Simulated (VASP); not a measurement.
Runs of VASP 6.6.1 on Y. The structure is cubic, space group Pm-3m (No. 221). The conventional cell has a = 3.266 Å, b = 3.266 Å, c = 3.266 Å, α = 90.00°, β = 90.00°, γ = 90.00°. Y (site symmetry m-3m) is surrounded by 6 Y at 3.27 Å. This isn't the form of Y at room conditions, which is hcp.

```csv
task,cell,gap on the mesh (eV),pressure (GPa)
single point,as given,none,0.0
single point,volume scaled by 0.975,none,0.7
electric field gradients,"volume scaled by 1.025, PAW files",none,(a)
electric field gradients,"volume scaled by 0.95, PAW files",none,1.5
```

Alike in all rows: level PBE; potentials or basis VASP PAW PBE potentials, release 64 (Y_sv); no spin polarisation; k mesh 11 × 11 × 11; cutoff (eV) 520; smearing fermi-dirac 0.08 eV.

Problem. Estimate the missing entries.

Solution. (a) -0.7.

A k mesh can miss the band edges, and the runs leave out spin-orbit coupling on Y.

A gap of «none» marks a metal or a gap under the smearing width.

Cost: 4 timed runs behind this took 7.6 to 11 s of wall time each, on one MPI rank of Intel Xeon Platinum 8559C (Emerald Rapids). Launch command: `mpirun -np 1 vasp_std > vasp.out`. The hosts were shared with other jobs.
